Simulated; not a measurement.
**AlCu2: convergence with n extra bands**

The system is AlCu2.

```
Al Cu
1.0
     2.78693    0.00000    0.00000
     0.00000    2.78693    0.00000
     0.00000    0.00000    6.11676
Al Cu
1 2
Direct
  0.00762 0.98886 0.49718
  0.00991 0.99936 0.80918
  0.99351 0.01030 0.19454
```

The cell was built by a generator and needn't be a form met in nature.

The cell isn't the ideal one: atoms moved at random, drawn with an rms of 0.05 Å.

* Program: an electronic-structure code
* Task: convergence study
* Functional: PBEsol
* Potentials or basis: built-in PAW
* Cutoff: 420 eV (not typed: the program's choice for these potentials)
* k mesh: 7 × 7 × 3
* Occupations: fermi-dirac, width 0.1 eV
* Spin: no spin polarisation

These are the settings of the first run; the series varies n extra bands, with any setting tied to it.

Hardware: 2 threads of Arm Neoverse V2, with other jobs on the host.

| n extra bands | energy less the tightest run, at zero smearing (meV/atom) | SCF cycles | CPU time (s) | peak memory (GiB) |
| --- | --- | --- | --- | --- |
| 1 | 0.00 | 6 | 9.4 | 0.36 |
| 2 | 0.00 | 6 | 7.7 | 0.36 |
| 4 | 0.00 | 6 | 8.3 | 0.37 |
| 8 | 0.00 | 7 | 10 | 0.38 |
| 16 | 0.00 | 7 | 13 | 0.4 |
| 32 | 0.00 | 7 | 18 | 0.45 |

Against the tightest run, the energy stays within 1 meV/atom from 1 on. The tightest run that finished is the yardstick and may itself not be fully converged.
